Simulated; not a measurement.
Computed with an electronic-structure code, DFT PBE, scalar-relativistic, plane waves, PAW. All cells share a 420 eV cutoff and Γ-centred k meshes spaced about 0.3 Å⁻¹ or finer (0.25 for metals, 2π included). No spin polarisation.

Temperature and zero-point effects are left out.

Compare these two cells of Al5Cu3, each relaxed at this level.

A.

```
Al Cu
1.0
     5.52182    0.00000    0.00000
     0.00000    5.52182    0.00000
     0.00000    0.00000    3.78362
Al Cu
5 3
Direct
  0.00000 0.00000 0.00000
  0.74545 0.25455 0.50000
  0.25455 0.74545 0.50000
  0.25455 0.25455 0.50000
  0.74545 0.74545 0.50000
  0.50000 0.50000 0.00000
  0.50000 0.00000 0.00000
  0.00000 0.50000 0.00000
```

B.

```
Al Cu
1.0
     3.75642    0.00000    0.00000
     0.00000    3.91550    0.00000
     0.00000    0.00000    7.84473
Al Cu
5 3
Direct
  0.00000 0.00000 0.50000
  0.00000 0.00000 0.00000
  0.50000 0.50000 0.00000
  0.00000 0.50000 0.74044
  0.00000 0.50000 0.25956
  0.50000 0.00000 0.74618
  0.50000 0.00000 0.25383
  0.50000 0.50000 0.50000
```

Task: Which placement of the atoms is lower in energy, and by how much?

Result: They are level within the accuracy (4 meV/atom apart, with A the lower in these runs). The two share one framework of sites and differ in which element sits where. A has Al and Cu ordered on fcc sites, space group P4/mmm (No. 123), 14.4 Å³/atom and no gap on its mesh; B has Al and Cu ordered on fcc sites, space group Pmmm (No. 47), 14.4 Å³/atom and no gap. Counting all near atoms (those within 1.25 times the shortest distance at each site), A and B both have Al 12, Cu 12. In A, Al on a site of symmetry 4/mmm is surrounded by 8 Al at 2.74 Å and 4 Cu at 2.76 Å; Al on a site of symmetry m2m is surrounded by 6 Cu at 2.69–2.72 Å and 6 Al at 2.71–2.81 Å; around Cu on a site of symmetry 4/mmm lie 8 Al at 2.69 Å and 4 Cu at 2.76 Å; 1 more site not described. In B, around Al on a site of symmetry mmm lie 8 Cu at 2.69–2.71 Å and 4 Al at 2.72 Å; around Al on a second site of symmetry mmm lie 8 Al at 2.71–2.82 Å and 4 Cu at 2.74 Å; Cu on a site of symmetry mm2 is surrounded by 10 Al at 2.69–2.79 Å and 2 Cu at 2.75 Å; 3 more sites not described. Both come from trial cells of a structure search, whose lowest cell (R-3m, 15.4 Å³/atom) lies 109 meV/atom below the lower of the two.

The k mesh leaves some 4 meV/atom of noise in the energy of each metallic cell. Cells relaxed within their symmetry can be saddle points.

Timing: 3 of the runs behind this (PBE cell relaxation; inputs of 8 atoms) took 73 s to 4.4 min of wall time each, on one thread of Arm Neoverse V2. Launch command: `dft run input.yaml --threads 1 --pin off --max-ram 2560MiB --backend cpu --events-out ev --progress --plain --runs-dir out`. The hosts were shared, so the times are rough. The program was a development build.
